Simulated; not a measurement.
This DyC3 structure is the end of a relaxation. The cell was found from a structure generator's guess, not taken from experiment.

These are results of an electronic-structure code, DFT PBE, scalar-relativistic, plane waves, PAW, and for the lanthanide a 4f-in-core norm-conserving potential, not measurements. Cutoff 630 eV, Γ-centred mesh, Gaussian smearing, no spin polarisation.

```yaml
crystal:
  lattice:
    - [3.77474, 0.00000, 0.00000]
    - [-1.74278, 3.39967, 0.00000]
    - [-0.52738, -0.79346, 3.79634]
  atoms:
    - { symbol: Dy, position: [0.00000, 0.50000, 0.50000] }
    - { symbol: C, position: [0.52419, 0.68801, 0.11499] }
    - { symbol: C, position: [0.47581, 0.31199, 0.88501] }
    - { symbol: C, position: [0.50000, 0.00000, 0.00000] }
```

The zero of energy is the elements' standard structures at the same level; no fitted shifts are applied.

Question: Find its symmetry and describe it.

Answer: P-1 (No. 2). Conventional cell: a = 3.775 Å, b = 3.820 Å, c = 3.914 Å, α = 96.8°, β = 97.7°, γ = 117.1°. Around Dy lie 8 C at 2.42–2.69 Å, 2 C at 2.86 Å and 2 C at 3.10 Å; C on a site of symmetry 1 has 1 C at 1.36 Å, 1 C at 1.52 Å, 3 Dy at 2.54–2.69 Å, 1 C at 2.57 Å, 1 C at 2.72 Å and 1 Dy at 2.86 Å; C on a site of symmetry -1 is surrounded by 2 C at 1.36 Å, 2 Dy at 2.42 Å, 2 C at 2.57 Å and 2 Dy at 3.10 Å.

Question: How far does it lie from the elements in energy?

Answer: +0.21 eV/atom. It can't be a ground state, since the elements alone are lower.

Question: Is it a metal?

Answer: Yes, bands cross the Fermi level on the 12×12×10 mesh.

The last run used a 12×12×10 mesh (in the run's order of axes) for its 4-atom cell and Gaussian smearing of 0.10 eV. An odd number of valence electrons (the lanthanide is held trivalent, its 4f shell in the core) allows no gap without spin; another valence of the lanthanide, a larger cell or a magnetic state could open one. The reference form of C is held partly by dispersion forces, which this level lacks. A structure relaxed within its symmetry needn't be a true minimum. Another cell of the same search, in P-1, lies 73 meV/atom lower, so this cell isn't the stable form at this level.

The lanthanide is trivalent by construction, without f bands, f moments or other valences. The reference runs of the other elements, and any phases without the lanthanide, used 420 eV, which shifts energies against them by under 10 meV/atom. The lanthanide's reference is the lowest of its hcp, dhcp and fcc cells.

Cost: 3 of the runs behind this (PBE cell relaxation; inputs of 4 to 8 atoms) needed 2.8 to 11 min of wall time each, on 1 to 4 threads of Arm Neoverse V1. Launch command of the longest: `dft run input.yaml --threads 1 --pin off --max-ram 2816MiB --backend cpu --events-out ev --progress --plain --runs-dir out`. The hosts were shared, and the program was a development build.
